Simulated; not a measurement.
**Two states of YbMn$_{2}$Si$_{2}$**

```xyz
10
Lattice="4.0864 4.0864 0.0000 -4.0864 4.0864 0.0000 2.0432 2.0432 -4.8981" Properties=species:S:1:pos:R:3 pbc="T T T"
Yb    0.0000    0.0000    0.0000
Yb    0.0000    4.0864    0.0000
Mn   -2.0432    4.0864   -2.4490
Mn    2.0432    4.0864   -2.4490
Mn    0.0000    2.0432   -2.4490
Mn    0.0000    6.1296   -2.4490
Si    2.0432    2.0432   -1.1462
Si    2.0432    6.1296   -1.1462
Si    0.0000    4.0864   -3.7519
Si    4.0864    4.0864   -3.7519
```

Single point with PBE. Cutoff 420 eV, PAW datasets, 4×3×4 (shifted by 0, 0.5, 0 steps) k mesh, fermi-dirac filling (width 0.1 eV).

State A: Mn3 down, Mn4 down, Mn5 up, Mn6 up (collinear spin). State B: Mn3 up, Mn4 up, Mn5 up, Mn6 up (collinear spin).

Q: Compare the two self-consistent states.

A: State A is lower by 10.5 meV an atom at zero smearing; in free energy at this smearing B lies +9.6 meV an atom from A.

| state | free energy (meV/atom) | largest moment in a small sphere (μB) | net moment (μB/cell) | gap on mesh (eV) | pressure (GPa) | largest force (eV/Å) |
| --- | --- | --- | --- | --- | --- | --- |
| A | 0.0 | 2.53 | 0.00 | metal | -1.0 | 0.97 |
| B | 9.6 | 2.00 | 8.19 | metal | -4.5 | 1.52 |

Origin: a known structure type with other elements, at an estimated volume, so it need not be a known compound. Caveats: the k mesh is coarse if the cell is a metal; f shells without a U or exact exchange are poorly placed; atoms or cell far from equilibrium.

Run times: of two timed runs behind this (inputs of 10 atoms), the shorter took 57 s of wall time and the longer 2.8 min, on 2 threads (processor not recorded). The program was a development build.
